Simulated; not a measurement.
# Mg5ZnO6: balancing the decomposition

The calculation used an electronic-structure code, DFT PBE, scalar-relativistic, plane waves, PAW. Settings: cutoff 420 eV, Γ-centred meshes spaced at most about 0.3 Å⁻¹ (2π included), Gaussian smearing. No spin polarisation.

The zero of energy is the elements' standard structures at the same level (O₂ as a molecule); no fitted shifts are applied.

These are static total energies at zero pressure.

A trial structure of Mg5ZnO6 (reached from: Mg and Zn ordered on rock salt sites; relaxed: space group P-3m1 (No. 164), a = 3.019 Å, c = 14.767 Å) has a formation energy of -2.450 eV/atom. At its composition the lowest mixture among the elements and 18 reference phases computed alike (known compounds that weren't computed, and may change it: Mg21Zn25, Mg4Zn7) consists of these:

| phase | source | ΔE_f (eV/atom) |
| --- | --- | --- |
| MgO (Fm-3m) | Materials Project | -2.685 |
| ZnO (P6_3mc) | COD | -1.424 |

Q: Write the balanced decomposition and find its energy per atom, per formula unit and per mole of formula units.

A: Balancing Mg, Zn and O gives Mg5ZnO6 → 5 MgO + ZnO. The left side holds 12 atoms, and the products take 10/12 (MgO) and 2/12 (ZnO) of them. The mixture therefore lies at 10/12 × (-2.685) + 2/12 × (-1.424) = -2.475 eV/atom. The reaction energy is -2.475 − (-2.450) = -0.025 eV/atom. Times 12 atoms that is -0.300 eV per Mg5ZnO6, and times 96.485 it is -29 kJ per mole of Mg5ZnO6. Decomposition is downhill, so the trial structure is unstable against this mixture. A margin this small is within the errors of the functional.
